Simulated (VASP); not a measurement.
# KH in VASP 6.6.1, single-point calculation

INCAR

```
IBRION = -1
NBANDS = 9
NELM = 120
ENCUT = 520
PREC = Accurate
GGA = PE
LCHARG = .FALSE.
LASPH = .TRUE.
LWAVE = .FALSE.
ISIF = 2
LREAL = .FALSE.
ISMEAR = -1
EDIFF = 1E-7
NSW = 0
SIGMA = 0.02
NELECT = 9.98
```

KPOINTS

```
KPOINTS created by Atomic Simulation Environment
0
Gamma
8 8 8
0 0 0
```

POSCAR

```
K  H
 1.0000000000000000
     3.3644112236999999    0.0000000000000000    0.0000000000000000
     0.0000000000000000    3.3644112236999999    0.0000000000000000
     0.0000000000000000    0.0000000000000000    3.2961136758000000
 K   H
   1   1
Cartesian
  0.0000000000000000  0.0000000000000000  0.0000000000000000
  1.6822056118499999  1.6822056118499999  1.6480568378999998
```

The recommended PBE PAW datasets give the neutral cell 10 valence electrons.

Command

```
mpirun -np 1 vasp_std
```

**Question.** How does this run end, and what does it give?

**Answer.** It converged. Results: pressure 0.8 GPa.

OSZICAR

```
N       E                     dE             d eps       ncg     rms          rms(c)
DAV:   1     0.528332073341E+02    0.52833E+02   -0.43597E+03  1350   0.907E+02
DAV:   2    -0.366758745034E+01   -0.56501E+02   -0.55549E+02  1432   0.244E+02
DAV:   3    -0.522504019460E+01   -0.15575E+01   -0.15557E+01  2037   0.371E+01
DAV:   4    -0.524903245839E+01   -0.23992E-01   -0.23988E-01  2022   0.369E+00
DAV:   5    -0.524942432529E+01   -0.39187E-03   -0.39178E-03  1989   0.306E-01    0.411E+00
DAV:   6    -0.477572878114E+01    0.47370E+00   -0.52605E-01  1480   0.386E+00    0.297E+00
DAV:   7    -0.465126120554E+01    0.12447E+00   -0.51015E-01  1593   0.330E+00    0.158E+00
DAV:   8    -0.465890469056E+01   -0.76435E-02   -0.27608E-02  1525   0.147E+00    0.142E-01
DAV:   9    -0.465920669868E+01   -0.30201E-03   -0.28183E-03  1870   0.304E-01    0.920E-02
DAV:  10    -0.465920736481E+01   -0.66613E-06   -0.22032E-04  1615   0.851E-02    0.997E-03
DAV:  11    -0.465921312824E+01   -0.57634E-05   -0.25568E-05  1911   0.328E-02    0.840E-03
DAV:  12    -0.465921130479E+01    0.18234E-05   -0.77569E-06  1734   0.127E-02    0.150E-03
DAV:  13    -0.465921128107E+01    0.23716E-07   -0.34827E-07  1747   0.336E-03
   1 F= -.46592113E+01 E0= -.46590700E+01  d E =-.282645E-03
```

The cell is charged and sits in a uniform background.

On sound settings PBE gives a gap of 2.23 eV on its mesh and a pressure of 1.1 GPa for the intended cell.

The VASP run behind this (2 atoms in its input) took 10 s of wall time on one MPI rank of Intel Xeon 6975P-C. The host was shared, so the time is rough.
